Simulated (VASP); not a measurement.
EuCl2: single point with LDA+U

Crystal: EuCl2.

```
Eu Cl
1.0
     0.00000    3.57117    3.57117
     3.57117    0.00000    3.57117
     3.57117    3.57117    0.00000
Eu Cl
1 2
Cartesian
  0.0000 0.0000 0.0000
  1.7856 1.7856 1.7856
  5.3568 5.3568 5.3568
```

The cell comes from a database or a generator and needn't be the stable form of this composition.

```json
{"Program": "VASP 6.6.1", "Task": "single point", "Functional": "LDA", "Potentials or basis": "VASP PAW PBE potentials, release 64 (Eu, Cl)", "Cutoff": "520 eV", "k mesh": "5 × 5 × 5", "Occupations": "gaussian, width 0.05 eV", "Spin": "collinear spin, ferromagnetic start", "Starting moments": "[7.0, 0.0, 0.0] μB", "Fixed moment": "4 μB", "Hubbard terms": "Eu f U = 3 eV", "Further INCAR settings": "ALGO = Normal; EDIFF = 1e-07"}
```

```json
{
 "Pressure": "-7.3 GPa",
 "Net moment": "4.00 μB per cell",
 "Site moments": "Eu +4.28; Cl -0.03 μB",
 "Valence electrons inside the program's atomic spheres": "Eu 14.41; Cl 5.05"
}
```

Eigenvalues of the final occupation matrices:
| site | spin | trace | eigenvalues |
| --- | --- | --- | --- |
| site 1 f | 1 | 5.46 | 0.01 0.83 0.83 0.83 0.99 0.99 0.99 |
| site 1 f | 2 | 1.01 | 0.00 0.00 0.00 0.01 0.01 0.01 0.98 |

Wall time 82 s on 1 thread of Intel(R) Xeon(R) Platinum 8259CL CPU @ 2.50GHz (Skylake/Cascade Lake), on a shared host, peak memory 0.23 GiB.

Caveat: the moment is held away from its start; the PAW data sets were made with another functional, which shifts forces and pressure a little; spin-orbit coupling is left out, which moves the levels of the heavy elements; the total moment is fixed, so each spin has its own Fermi level; a cell with one magnetic atom can't hold antiferromagnetic order, which such compounds often take. The state reached can hang on the start; a lower one may exist.
